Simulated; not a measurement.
The calculation used DFT PBE, scalar-relativistic, plane waves, PAW. All cells share a 420 eV cutoff and Γ-centred k meshes spaced about 0.3 Å⁻¹ or finer (0.25 for metals, 2π included). No spin polarisation.

Temperature and zero-point effects are left out.

Two relaxed structures of Na₄ICl₃:

A.

```cif
data_structure
_symmetry_space_group_name_H-M 'I-42m'
_symmetry_Int_Tables_number 121
_cell_length_a 6.5293
_cell_length_b 6.5293
_cell_length_c 12.6802
_cell_angle_alpha 90.000
_cell_angle_beta 90.000
_cell_angle_gamma 90.000
_cell_volume 540.58
loop_
_atom_site_label
_atom_site_type_symbol
_atom_site_symmetry_multiplicity
_atom_site_Wyckoff_symbol
_atom_site_fract_x
_atom_site_fract_y
_atom_site_fract_z
_atom_site_occupancy
Na1 Na 8 i 0.77355 0.22645 0.36444 1
I1 I 2 a 0.00000 0.00000 0.00000 1
Cl1 Cl 4 d 0.00000 0.50000 0.25000 1
Cl2 Cl 2 b 0.50000 0.50000 0.00000 1
```

B.

```cif
data_structure
_symmetry_space_group_name_H-M 'P-4m2'
_symmetry_Int_Tables_number 115
_cell_length_a 4.6927
_cell_length_b 4.6927
_cell_length_c 12.2411
_cell_angle_alpha 90.000
_cell_angle_beta 90.000
_cell_angle_gamma 90.000
_cell_volume 269.57
loop_
_atom_site_label
_atom_site_type_symbol
_atom_site_symmetry_multiplicity
_atom_site_Wyckoff_symbol
_atom_site_fract_x
_atom_site_fract_y
_atom_site_fract_z
_atom_site_occupancy
Na1 Na 2 g 0.50000 0.00000 0.66038 1
Na2 Na 2 g 0.50000 0.00000 0.11122 1
I1 I 1 d 0.00000 0.00000 0.50000 1
Cl1 Cl 2 f 0.50000 0.50000 0.22365 1
Cl2 Cl 1 a 0.00000 0.00000 0.00000 1
```

Problem. Which form is favoured at zero pressure, and by what margin per atom?

Solution. They are level within the accuracy (under 1 meV/atom apart). A has I and Cl ordered on zinc blende sites, space group I-42m (No. 121), 33.8 Å³/atom and a gap of 3.96 eV on its mesh; B has I and Cl ordered on zinc blende sites, space group P-4m2 (No. 115), 33.7 Å³/atom and a gap of 3.48 eV. In A, around Na lie 3 Cl at 2.71–2.74 Å and 1 I at 3.06 Å; I is surrounded by 4 Na at 3.06 Å; around Cl on a site of symmetry -4 lie 4 Na at 2.74 Å; 1 more site not described. In B, Na on its first site has 2 Cl at 2.74 Å and 2 I at 3.06 Å; I is surrounded by 4 Na at 3.06 Å; Cl on a site of symmetry 2mm has 4 Na at 2.72–2.74 Å; 2 more sites not described. Both come from trial cells of a structure search, whose lowest cell (Cmmm, 26.1 Å³/atom) lies 37 meV/atom below the lower of the two.

These runs have no spin–orbit coupling, which can matter for I. Kohn–Sham gaps at this level usually fall short of measured ones. The missing spin–orbit coupling can work the other way here. Cells relaxed within their symmetry can be saddle points. Some types were kept out of the candidates beforehand, so the set may lack a known form.

Run times: 3 of the runs behind this (PBE cell relaxation; inputs of 8 atoms) needed 2.4 to 6.4 min of wall time each, on one thread of AMD EPYC (Zen 3). Launch command: `dft run input.yaml --threads 1 --pin off --max-ram 2560MiB --backend cpu --events-out ev --progress --plain --runs-dir out`. The hosts were shared, and the program was a development build.
